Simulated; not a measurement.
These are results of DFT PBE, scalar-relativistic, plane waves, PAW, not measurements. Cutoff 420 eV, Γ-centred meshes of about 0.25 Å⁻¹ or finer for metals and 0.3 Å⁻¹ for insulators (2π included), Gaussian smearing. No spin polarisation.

These are static total energies at zero pressure.

Compare these two cells of SrMgTa3Sb, each relaxed at this level.

A.

```
Sr Mg Ta Sb
1.0
     5.68382    0.00000    0.00000
    -2.84191    4.92233    0.00000
     0.00000    0.00000    5.00561
Sr Mg Ta Sb
1 1 3 1
Direct
  0.00000 0.00000 0.00000
  0.66667 0.33333 0.00000
  0.50192 0.00385 0.50000
  0.99615 0.49808 0.50000
  0.50192 0.49808 0.50000
  0.33333 0.66667 0.00000
```

B.

```
Sr Mg Ta Sb
1.0
     5.75038    0.00000    0.00000
     0.00000    4.67492    0.00000
    -2.60559    0.00000    5.42536
Sr Mg Ta Sb
1 1 3 1
Direct
  0.00000 0.00000 0.50000
  0.50000 0.50000 0.50000
  0.34059 0.00000 0.12785
  0.65941 0.00000 0.87215
  0.50000 0.50000 0.00000
  0.00000 0.50000 0.00000
```

Problem. Which placement of the atoms is lower in energy, and by how much?

Solution. B is lower, by 47 meV/atom. The two share one framework of sites and differ in which element sits where. A has space group P-6m2 (No. 187), 23.3 Å³/atom and no gap on its mesh; B has space group P2/m (No. 10), 24.3 Å³/atom and no gap. Counting Mg, Sr or Ta atoms around Sb (for each partner element, those within 1.25 times its shortest distance or 1.15 times the sum of covalent radii, where it is the nearest in units of that sum or under 1.3; a plus sign parts groups by distance over the sum of covalent radii), A has Sb 9+3 and B has Sb 6+6. The lower one is the more open, so pressure narrows the difference. Even the lower one lies +0.24 eV/atom against the reference forms of the elements (uncorrected), so neither is stable at this level. In A, Sr has 3 Mg at 3.28 Å, 3 Sb at 3.28 Å and 12 Ta at 3.79 Å; Mg has 6 Ta at 2.98 Å, 3 Sb at 3.28 Å and 3 Sr at 3.28 Å; Ta is surrounded by 4 Ta at 2.81–2.87 Å, 2 Mg at 2.98 Å, 2 Sb at 3.00 Å and 4 Sr at 3.79 Å; Sb is surrounded by 6 Ta at 3.00 Å, 3 Mg at 3.28 Å and 3 Sr at 3.28 Å. In B, Sr is surrounded by 6 Ta at 3.42–3.56 Å, 4 Mg at 3.71 Å, 4 Sb at 3.81 Å and 4 Ta at 3.91 Å; around Mg lie 6 Ta at 3.01–3.09 Å, 2 Sb at 3.14 Å and 4 Sr at 3.71 Å; Ta on a site of symmetry m is surrounded by 3 Ta at 2.74–2.86 Å, 2 Sb at 2.93 Å, 2 Mg at 3.09 Å, 3 Sr at 3.42–3.56 Å and 1 Ta at 3.53 Å; around Sb lie 6 Ta at 2.88–2.93 Å, 2 Mg at 3.14 Å and 4 Sr at 3.81 Å; 1 more site not described. Both come from trial cells of a structure search.

These runs have no spin–orbit coupling, which can matter for Sb and Ta. With atoms moved at random, A (by 12 meV/atom) fell into a lower structure and B came back.

Wall times, where recorded: PBE cell relaxation (2 runs, 6 atoms), 35 to 90 s each on one thread; PBE phonon run, 6.1 min on 3 threads. They ran on Intel Xeon 6975P-C (Granite Rapids). Launch command of the longest: `dft run input.yaml --threads 3 --pin off --max-ram 7680MiB --backend cpu --events-out ev --progress --plain --runs-dir out`. The times give a sense of scale, and aren't a controlled comparison. The hosts were shared, so the times are rough. The program was a development build.
